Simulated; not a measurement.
# Mg: one input, then a changed one

The structure comes from a relaxation in the same program, started in the diamond type, and has space group Fd-3m. Whether it is a known phase or the ground state wasn't checked.

First run: DFT, LDA, PAW with the program's default frozen-core files, scalar-relativistic.

Command: `dft run input.yaml --threads 1 --pin off --max-ram 2048MiB --backend cpu --events-out ev --progress --plain --runs-dir out` The run took about 3.2 s on 1 thread of a shared machine.

```yaml
crystal:
  lattice:
    - [0.0, 3.4275338026, 3.4275338026]
    - [3.4275338026, 0.0, 3.4275338026]
    - [3.4275338026, 3.4275338026, 0.0]
  atoms:
    - { symbol: Mg, position: [0.0, 0.0, 0.0] }
    - { symbol: Mg, position: [0.25, 0.25, 0.25] }
kpoints:
  mp_grid: { grid: [9, 9, 9] }
  band_path:
    path:
      - [0.0, 0.0, 0.0]
      - [0.5, 0.0, 0.5]
      - [0.625, 0.25, 0.625]
      - [0.375, 0.375, 0.75]
      - [0.0, 0.0, 0.0]
      - [0.5, 0.5, 0.5]
      - [0.5, 0.25, 0.75]
      - [0.5, 0.0, 0.5]
    npoints: 5
scf:
  occupations: { method: fermi_dirac, width: 0.08 }
hamiltonian:
  xc: lda
  pseudopotentials: { kind: paw }
output:
  forces: true
  stress: true
  eigenvalues: true
  efg: { contact_densities: true }
```

Result: converged; pressure -0.79 GPa; no gap on the k mesh; 6 SCF iterations.

The input is then changed:

```diff
@@ -8,5 +8,5 @@
     - { symbol: Mg, position: [0.25, 0.25, 0.25] }
 kpoints:
-  mp_grid: { grid: [9, 9, 9] }
+  mp_grid: { grid: [6, 6, 6] }
   band_path:
     path:
@@ -30,3 +30,7 @@
   eigenvalues: true
   efg: { contact_densities: true }
+  write_density: true
+  write_potential: true
+  elf: true
+  volumetric_format: npy
```

(1) Predict the outcome of the changed run.

Results:

(1) It converged; energy at zero smearing +21.0 meV/atom from the first run; pressure -0.55 GPa; no gap on the k mesh; 7 SCF iterations.
